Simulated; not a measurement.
Method: DFT PBE, scalar-relativistic, plane waves, PAW. Several structures of Ge₃Te₂S were relaxed, and the powder pattern of one of them was computed from 10° to 70° in 2θ (λ = 1.5406 Å; lines under 1 % are left out).

Cu Kα1 powder pattern (kinematic, no thermal factors).
```csv
2θ (°),relative intensity
15.10,27
16.10,82
17.61,42
22.14,62
23.28,2
29.00,30
30.47,100
31.59,91
32.54,79
32.85,10
34.65,24
35.19,6
35.41,15
35.66,22
36.05,4
38.92,29
42.56,22
44.13,1
44.47,69
45.17,63
45.99,59
46.43,1
47.59,19
48.68,4
48.95,3
49.46,7
49.69,5
52.24,5
54.58,1
54.67,5
55.67,2
56.17,65
57.06,2
57.25,1
57.84,1
58.76,4
59.42,6
59.88,8
60.09,6
61.16,6
62.35,5
63.40,4
63.41,12
63.89,6
65.90,4
65.98,10
66.38,3
67.41,1
68.15,8
68.42,3
68.87,8
69.87,8
```

Problem. Which structure gives it?
A.

Space group P6/mmm (No. 191). a = 5.409 Å, b = 5.409 Å, c = 5.762 Å, α = 90.00°, β = 90.00°, γ = 120.00°
| atom | site | symmetry | x | y | z |
| --- | --- | --- | --- | --- | --- |
| Ge | 2c | -6m2 | 0.3333 | 0.6667 | 0.0000 |
| Ge | 1b | 6/mmm | 0.0000 | 0.0000 | 0.5000 |
| Te | 2d | -6m2 | 0.3333 | 0.6667 | 0.5000 |
| S | 1a | 6/mmm | 0.0000 | 0.0000 | 0.0000 |

B.

Space group P6mm (No. 183). a = 6.301 Å, b = 6.301 Å, c = 5.691 Å, α = 90.00°, β = 90.00°, γ = 120.00°
```
atom  site  symmetry       x       y       z
  Ge    3c       2mm  0.0000  0.5000  0.9689
  Te    2b       3m. 0.6667  0.3333  0.6184
   S    1a       6mm  0.0000  0.0000  0.0264
```

C.

Space group Cmmm (No. 65). a = 5.659 Å, b = 10.999 Å, c = 5.863 Å, α = 90.00°, β = 90.00°, γ = 90.00°
```tsv
atom	site	symmetry	x	y	z
Ge	2b	mmm	0.5000	0.0000	0.0000
Ge	4j	m2m	0.0000	0.7327	0.5000
Te	2d	mmm	0.0000	0.0000	0.5000
Te	2a	mmm	0.0000	0.0000	0.0000
S	2c	mmm	0.5000	0.0000	0.5000
```

Solution. C. Its strongest line, at 2θ = 30.47°, has d = λ/(2 sin θ) = 2.931 Å and is the (0 0 2) reflection of the conventional Cmmm cell with a = 5.659 Å, b = 10.999 Å, c = 5.863 Å. The others have their strongest lines at 33.1° (A); 36.5° (B).

The cells needn't be stable.
